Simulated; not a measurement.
Relaxed sheet of EuClF:

```
CELL_PARAMETERS angstrom
3.88205 0.00000 0.00000
-1.94103 3.36195 0.00000
0.00000 0.00000 32.00000
ATOMIC_POSITIONS crystal
Eu 0.00000 0.00000 0.50696
F 0.33333 0.66667 0.54211
Cl 0.33333 0.66667 0.45092
```

Computed with an electronic-structure code, DFT PBE+U+D3(BJ), scalar-relativistic, plane waves, PAW. Cutoff 420 eV; k points 9×9×1 on the computed 3-atom cell (Γ-centred); Gaussian smearing, width 0.02 eV; U_eff Eu 6.00 eV on the f shells (Löwdin-orthogonalised atomic orbitals); collinear spin with starting moments 7.4 0.0 0.0 μB. No periodic images along c.

Atoms relax at each strain; gaps are the least on the k mesh and, where one was run, the band path; stress is positive in compression. Unstrained, the thickness is 2.918 Å; its gap was read on the k mesh alone and doesn't compare with the rows, so it is left out.

Under strain along x (y held):

```
strain (%)  ΔE (meV/cell)  σxx (N/m)  σyy (N/m)      gap  thickness (Å)
        -2            6.0       0.73       0.36  3.23 eV          2.936
        +2            5.5      -0.66      -0.33  3.24 eV          2.901
        +5              ?          ?          ?        ?              ?
```

(1) Fill in the missing row.

The state reached may not be the lowest one. Spin-orbit coupling is left out, which matters for the bands of heavy elements. The sheet is a generated trial structure of the 1H type, which may not exist.

Results:

(1) ΔE (meV/cell): 32.8, σxx (N/m): -1.55, σyy (N/m): -0.79, gap: 3.26 eV, thickness (Å): 2.879.

The stresses at ±2 % give C11 = 35 N/m along the strain and C12 = 17 N/m across it. The energy's curvature, (ΔE₊ + ΔE₋)/(ε²·A) with A = 13.05 Å², gives 35 N/m for C11.

Wall time of the runs with 3 atoms in the input, where recorded: PBE+U+D3(BJ) cell relaxation, 37 s; PBE+U+D3(BJ) relaxation (3 runs), 70 s to 1.8 min each. They ran on 4 threads of Arm Neoverse V2. Launch command: `dft run input.yaml --threads 4 --pin off --max-ram 10240MiB --backend cpu --events-out ev --progress --plain --runs-dir out`. Each time covers all that its run computed. The hosts were shared, and the program was a development build.
